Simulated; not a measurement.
# Band table of BiTe3

```xyz
4
Lattice="2.1538 1.2435 8.3157 -2.1538 1.2435 8.3157 0.0000 -2.4870 8.3157" Properties=species:S:1:pos:R:3 pbc="T T T"
Bi    0.0000    0.0000   15.1485
Te    0.0000    0.0000   19.3739
Te    0.0000    0.0000    0.5601
Te    0.0000    0.0000    4.8704
```

The cell comes from a relaxation on PAW files under the same functional, begun from a database entry that needn't be the ground state.

All numbers are PBE results (with spin–orbit coupling) from the program, with a Γ-centred 10×10×10 k mesh, Fermi–Dirac smearing of 0.05 eV, no spin polarisation. Methods: LAPW: all electrons, basis error target 0.5 meV/atom.

This run: spin-orbit coupling on.

Path points, in fractions of the reciprocal vectors: Γ (0.000, 0.000, 0.000), T (-0.500, -0.500, -0.500), H2 (-0.500, -0.182, -0.818), H0 (-0.182, 0.182, -0.500), L (0.000, 0.000, -0.500), S0 (0.000, 0.341, -0.341), S2 (-0.341, 0.000, -0.659), F (-0.500, 0.000, -0.500). The distance column jumps between branches of the path. Levels in eV from the Fermi level; bands 77 to 130, counted from the lowest band of the run. The gap is zero, the pressure 0.63 GPa.

```
# k(1/Å) point b77 b78 b79 b80 b81 b82 b83 b84 b85 b86 b87 b88 b89 b90 b91 b92 b93 b94 b95 b96 b97 b98 b99 b100 b101 b102 b103 b104 b105 b106 b107 b108 b109 b110 b111 b112 b113 b114 b115 b116 b117 b118 b119 b120 b121 b122 b123 b124 b125 b126 b127 b128 b129 b130
0.000 Γ -24.38 -24.38 -24.38 -24.38 -21.41 -21.41 -21.40 -21.40 -21.40 -21.40 -13.24 -13.24 -11.48 -11.48 -11.29 -11.29 -8.08 -8.08 -3.62 -3.62 -2.22 -2.22 -1.67 -1.67 -1.47 -1.47 -1.28 -1.28 -0.65 -0.65 -0.61 -0.61 0.01 0.01 0.05 0.05 0.75 0.75 2.21 2.21 2.92 2.92 3.72 3.72 5.84 5.84 6.29 6.29 6.30 6.30 6.78 6.78 6.90 6.90
0.094 - -24.38 -24.38 -24.38 -24.38 -21.41 -21.41 -21.40 -21.40 -21.40 -21.40 -13.21 -13.21 -11.80 -11.80 -10.93 -10.93 -8.18 -8.18 -3.55 -3.55 -2.19 -2.19 -1.72 -1.72 -1.66 -1.66 -1.05 -1.05 -0.77 -0.77 -0.72 -0.72 0.12 0.12 0.16 0.16 0.76 0.76 2.21 2.21 2.81 2.81 3.82 3.82 5.90 5.90 6.11 6.14 6.16 6.16 6.80 6.80 7.08 7.08
0.189 - -24.38 -24.38 -24.38 -24.38 -21.41 -21.41 -21.40 -21.40 -21.40 -21.40 -13.12 -13.12 -12.15 -12.15 -10.46 -10.46 -8.45 -8.45 -3.34 -3.34 -2.14 -2.14 -2.02 -2.02 -1.61 -1.61 -1.10 -1.10 -0.86 -0.86 -0.71 -0.71 0.25 0.25 0.32 0.32 0.88 0.88 2.20 2.20 2.53 2.53 4.11 4.11 5.92 5.95 5.98 5.98 6.05 6.05 6.62 6.62 6.92 6.93
0.283 - -24.38 -24.38 -24.38 -24.38 -21.41 -21.41 -21.40 -21.40 -21.40 -21.40 -12.99 -12.99 -12.45 -12.45 -10.01 -10.01 -8.81 -8.81 -3.05 -3.05 -2.39 -2.39 -1.99 -1.99 -1.56 -1.56 -1.37 -1.37 -0.99 -0.99 -0.46 -0.46 0.28 0.28 0.37 0.37 1.15 1.15 2.18 2.19 2.21 2.21 4.52 4.52 5.84 5.86 5.88 5.88 5.98 5.98 6.44 6.44 6.57 6.58
0.378 T -24.38 -24.38 -24.38 -24.38 -21.41 -21.41 -21.40 -21.40 -21.40 -21.40 -12.89 -12.89 -12.61 -12.61 -9.74 -9.74 -9.05 -9.05 -2.77 -2.77 -2.67 -2.67 -1.91 -1.91 -1.53 -1.53 -1.50 -1.50 -1.05 -1.05 -0.34 -0.34 0.22 0.22 0.41 0.41 1.33 1.33 2.02 2.02 2.18 2.18 4.82 4.82 5.65 5.65 5.84 5.84 5.91 5.91 6.43 6.43 6.43 6.43
0.610 - -24.38 -24.38 -24.38 -24.38 -21.40 -21.40 -21.40 -21.40 -21.39 -21.39 -12.73 -12.73 -12.47 -12.47 -9.77 -9.77 -9.10 -9.10 -3.53 -3.48 -3.37 -3.34 -2.22 -2.21 -1.96 -1.86 -1.20 -1.09 -0.87 -0.71 -0.66 -0.61 -0.42 -0.20 0.46 0.54 1.21 1.34 2.43 2.47 2.79 2.92 4.78 4.81 5.54 5.62 5.78 5.82 5.95 5.97 6.52 6.55 6.88 6.90
0.842 - -24.39 -24.39 -24.38 -24.38 -21.41 -21.40 -21.40 -21.40 -21.39 -21.39 -12.27 -12.27 -12.07 -12.07 -9.92 -9.92 -9.36 -9.36 -4.27 -4.15 -4.12 -4.03 -3.30 -3.29 -2.81 -2.64 -2.01 -1.89 -1.69 -1.53 -0.34 -0.20 0.05 0.18 0.65 0.87 1.33 1.75 2.56 2.87 3.17 3.31 4.73 4.77 5.41 5.43 6.26 6.38 6.44 6.45 7.24 7.27 7.86 7.90
1.074 - -24.39 -24.39 -24.38 -24.38 -21.41 -21.41 -21.40 -21.40 -21.39 -21.39 -11.60 -11.59 -11.51 -11.50 -10.31 -10.31 -9.89 -9.88 -4.54 -4.37 -4.35 -4.30 -3.99 -3.90 -3.79 -3.60 -2.79 -2.68 -2.44 -2.29 -0.33 -0.19 0.11 0.19 1.05 1.14 1.86 2.30 2.58 3.06 3.22 3.33 5.10 5.17 5.28 5.34 6.67 6.75 6.89 6.99 7.79 7.85 7.97 8.00
1.307 H2 -24.39 -24.39 -24.38 -24.38 -21.41 -21.40 -21.40 -21.40 -21.39 -21.39 -11.05 -11.05 -10.89 -10.88 -10.79 -10.78 -10.43 -10.43 -4.84 -4.78 -4.69 -4.66 -4.08 -4.01 -3.86 -3.69 -2.83 -2.71 -2.44 -2.36 -0.73 -0.60 -0.30 -0.14 1.09 1.18 2.00 2.56 2.89 3.20 3.37 3.57 5.84 5.91 6.03 6.12 6.85 7.01 7.24 7.48 7.74 7.76 8.09 8.14
1.570 H0 -24.39 -24.39 -24.38 -24.38 -21.41 -21.40 -21.40 -21.40 -21.39 -21.39 -11.05 -11.05 -10.89 -10.88 -10.79 -10.78 -10.43 -10.43 -4.84 -4.78 -4.69 -4.66 -4.08 -4.01 -3.86 -3.69 -2.83 -2.71 -2.44 -2.36 -0.73 -0.60 -0.30 -0.14 1.09 1.18 2.00 2.56 2.89 3.20 3.37 3.57 5.84 5.91 6.03 6.12 6.85 7.01 7.24 7.48 7.74 7.76 8.09 8.14
1.702 - -24.39 -24.39 -24.38 -24.38 -21.41 -21.41 -21.40 -21.40 -21.39 -21.39 -11.15 -11.14 -10.95 -10.94 -10.71 -10.71 -10.34 -10.34 -5.05 -4.97 -4.71 -4.60 -4.13 -4.11 -3.89 -3.71 -2.30 -2.25 -1.93 -1.92 -0.99 -0.82 -0.63 -0.45 0.76 0.91 1.72 2.38 3.02 3.39 3.56 3.74 5.80 5.85 6.12 6.21 6.71 6.79 7.14 7.16 7.71 7.84 8.72 8.74
1.834 - -24.39 -24.39 -24.38 -24.38 -21.41 -21.41 -21.40 -21.40 -21.39 -21.39 -11.34 -11.34 -11.14 -11.14 -10.60 -10.60 -10.11 -10.10 -5.22 -5.17 -4.68 -4.62 -3.94 -3.89 -3.67 -3.52 -1.91 -1.77 -1.55 -1.32 -1.16 -1.02 -0.77 -0.69 0.36 0.54 1.41 2.10 2.96 3.32 3.52 3.62 4.83 4.86 5.68 5.82 7.45 7.55 7.84 7.88 7.98 8.13 8.80 8.84
1.967 - -24.39 -24.39 -24.38 -24.38 -21.41 -21.41 -21.40 -21.40 -21.38 -21.38 -11.47 -11.47 -11.28 -11.28 -10.54 -10.54 -9.95 -9.95 -5.32 -5.30 -4.75 -4.73 -3.42 -3.36 -3.24 -3.14 -2.03 -1.95 -1.72 -1.50 -0.99 -0.92 -0.56 -0.54 0.32 0.46 1.32 1.91 2.65 2.97 3.14 3.21 4.25 4.26 5.39 5.49 7.56 7.64 8.39 8.51 8.70 8.89 9.11 9.13
2.099 L -24.39 -24.39 -24.38 -24.38 -21.41 -21.41 -21.40 -21.40 -21.38 -21.38 -11.52 -11.52 -11.33 -11.33 -10.52 -10.52 -9.91 -9.91 -5.35 -5.35 -4.78 -4.78 -2.96 -2.96 -2.89 -2.89 -2.34 -2.34 -1.89 -1.89 -0.85 -0.85 -0.53 -0.53 0.64 0.64 1.55 1.55 2.70 2.70 2.83 2.83 4.07 4.07 5.32 5.32 7.47 7.47 8.95 8.95 9.35 9.35 9.72 9.72
2.312 - -24.39 -24.39 -24.38 -24.38 -21.41 -21.41 -21.40 -21.40 -21.39 -21.39 -12.09 -12.09 -11.21 -11.21 -10.46 -10.46 -9.68 -9.68 -4.99 -4.97 -4.42 -4.41 -3.05 -3.05 -2.67 -2.62 -2.41 -2.29 -2.06 -1.98 -0.71 -0.69 -0.10 -0.08 0.56 0.60 1.59 1.61 2.72 2.75 2.83 2.87 3.95 3.98 5.69 5.70 7.30 7.31 7.51 7.58 8.28 8.28 8.46 8.47
2.525 - -24.39 -24.39 -24.38 -24.38 -21.41 -21.40 -21.40 -21.40 -21.39 -21.39 -12.70 -12.70 -11.35 -11.35 -10.77 -10.77 -8.94 -8.94 -4.01 -3.99 -3.54 -3.50 -3.19 -3.16 -2.45 -2.42 -2.12 -2.12 -1.90 -1.89 -0.26 -0.23 0.23 0.24 0.80 0.85 1.53 1.54 2.67 2.68 2.75 2.77 4.05 4.07 5.60 5.64 6.07 6.09 7.02 7.03 7.10 7.12 7.41 7.41
2.738 - -24.38 -24.38 -24.38 -24.38 -21.40 -21.40 -21.40 -21.40 -21.39 -21.39 -13.10 -13.10 -11.46 -11.46 -11.12 -11.12 -8.31 -8.31 -3.54 -3.53 -2.62 -2.56 -2.36 -2.32 -2.21 -2.11 -1.77 -1.75 -1.28 -1.26 -0.21 -0.19 0.29 0.33 0.73 0.77 1.16 1.16 2.27 2.30 2.65 2.67 4.11 4.11 5.12 5.13 6.40 6.40 6.44 6.51 6.85 6.87 6.96 6.97
2.951 Γ -24.38 -24.38 -24.38 -24.38 -21.41 -21.41 -21.40 -21.40 -21.40 -21.40 -13.24 -13.24 -11.48 -11.48 -11.29 -11.29 -8.08 -8.08 -3.62 -3.62 -2.22 -2.22 -1.67 -1.67 -1.47 -1.47 -1.28 -1.28 -0.65 -0.65 -0.61 -0.61 0.01 0.01 0.05 0.05 0.75 0.75 2.21 2.21 2.92 2.92 3.72 3.72 5.84 5.84 6.29 6.29 6.30 6.30 6.78 6.78 6.90 6.90
3.199 - -24.38 -24.38 -24.38 -24.38 -21.40 -21.40 -21.40 -21.40 -21.39 -21.39 -13.05 -13.05 -11.36 -11.36 -11.16 -11.16 -8.39 -8.39 -3.54 -3.54 -2.80 -2.74 -2.65 -2.57 -2.25 -2.16 -1.97 -1.82 -1.08 -1.04 -0.50 -0.45 0.23 0.38 0.82 0.87 1.27 1.39 2.31 2.37 2.66 2.67 4.22 4.23 4.97 4.98 6.11 6.17 6.44 6.49 7.00 7.04 7.30 7.37
3.448 - -24.39 -24.39 -24.38 -24.38 -21.41 -21.41 -21.40 -21.40 -21.39 -21.39 -12.52 -12.52 -11.07 -11.07 -10.86 -10.86 -9.18 -9.17 -4.30 -4.22 -4.12 -4.01 -3.33 -3.24 -2.67 -2.61 -2.15 -2.05 -1.59 -1.42 -1.06 -0.72 0.07 0.11 0.50 0.60 1.81 2.06 2.66 2.71 3.05 3.11 4.59 4.60 4.95 4.98 6.15 6.22 6.52 6.58 8.45 8.49 8.61 8.69
3.696 - -24.39 -24.39 -24.38 -24.38 -21.41 -21.41 -21.40 -21.40 -21.39 -21.39 -11.72 -11.72 -10.83 -10.82 -10.62 -10.62 -10.08 -10.08 -4.99 -4.86 -4.80 -4.67 -4.07 -4.00 -3.00 -2.86 -2.52 -2.41 -1.67 -1.43 -1.30 -0.71 -0.38 -0.33 0.03 0.31 2.20 2.53 2.83 3.02 3.42 3.54 5.15 5.19 5.73 5.76 6.65 6.74 7.13 7.19 8.23 8.29 8.92 9.02
3.945 S0 -24.39 -24.39 -24.38 -24.38 -21.41 -21.40 -21.40 -21.40 -21.39 -21.39 -11.05 -11.04 -10.85 -10.84 -10.81 -10.80 -10.46 -10.45 -4.95 -4.83 -4.60 -4.44 -4.36 -4.28 -3.56 -3.37 -3.18 -3.09 -1.83 -1.69 -1.53 -1.20 0.19 0.37 0.72 0.88 2.19 2.56 2.87 3.13 3.36 3.71 5.83 5.87 6.38 6.47 6.59 6.67 7.21 7.35 7.78 7.86 7.98 8.06
4.200 S2 -24.39 -24.39 -24.38 -24.38 -21.41 -21.40 -21.40 -21.40 -21.39 -21.39 -11.05 -11.04 -10.85 -10.84 -10.81 -10.80 -10.46 -10.45 -4.95 -4.83 -4.60 -4.44 -4.36 -4.28 -3.56 -3.37 -3.18 -3.09 -1.83 -1.69 -1.53 -1.20 0.19 0.37 0.72 0.88 2.19 2.56 2.87 3.13 3.36 3.71 5.83 5.87 6.38 6.47 6.59 6.67 7.21 7.35 7.78 7.86 7.98 8.06
4.316 - -24.39 -24.39 -24.38 -24.38 -21.41 -21.41 -21.40 -21.40 -21.39 -21.39 -11.26 -11.26 -10.88 -10.88 -10.69 -10.69 -10.37 -10.36 -4.92 -4.79 -4.39 -4.26 -4.12 -3.99 -3.71 -3.57 -3.25 -3.16 -1.99 -1.84 -1.71 -1.37 0.68 0.83 1.08 1.21 1.92 2.29 2.74 2.92 3.20 3.56 4.81 4.82 6.61 6.68 7.04 7.09 7.36 7.50 8.06 8.08 8.29 8.41
4.432 - -24.39 -24.39 -24.38 -24.38 -21.41 -21.41 -21.40 -21.40 -21.39 -21.39 -11.45 -11.45 -10.95 -10.95 -10.71 -10.71 -10.15 -10.15 -4.88 -4.77 -4.20 -4.12 -4.02 -3.90 -3.59 -3.56 -3.13 -2.97 -2.06 -1.83 -1.74 -1.35 0.82 0.89 1.13 1.30 1.63 2.01 2.52 2.96 3.13 3.40 3.98 4.01 6.43 6.48 7.27 7.31 8.06 8.07 8.53 8.55 8.74 8.84
4.548 - -24.39 -24.39 -24.38 -24.38 -21.41 -21.41 -21.40 -21.40 -21.38 -21.38 -11.57 -11.57 -11.00 -11.00 -10.75 -10.75 -10.00 -10.00 -4.84 -4.78 -4.13 -4.11 -3.94 -3.79 -3.54 -3.45 -3.02 -2.86 -1.82 -1.60 -1.44 -1.10 0.34 0.43 0.74 0.79 1.80 1.97 2.65 2.94 3.17 3.33 3.52 3.62 6.46 6.49 7.19 7.22 8.55 8.57 9.00 9.01 9.08 9.10
4.664 F -24.39 -24.39 -24.38 -24.38 -21.41 -21.41 -21.40 -21.40 -21.38 -21.38 -11.61 -11.61 -11.02 -11.02 -10.76 -10.76 -9.95 -9.95 -4.81 -4.81 -4.14 -4.14 -3.69 -3.69 -3.58 -3.58 -2.94 -2.94 -1.48 -1.48 -1.03 -1.03 0.11 0.11 0.38 0.38 1.94 1.94 2.81 2.81 3.22 3.22 3.53 3.53 6.54 6.54 7.15 7.15 8.36 8.36 9.18 9.18 9.57 9.57
```

The run behind this (4 atoms in its input) took 10 min (wall time) on 2 threads of Intel Xeon 6975P-C (Granite Rapids), with a peak memory of 3.3 GiB. Launch command: `dft run input.yaml --threads 2 --pin off --max-ram 6144MiB --backend cpu --events-out ev --progress --plain --runs-dir out`. The host was shared, and the program was a development build.
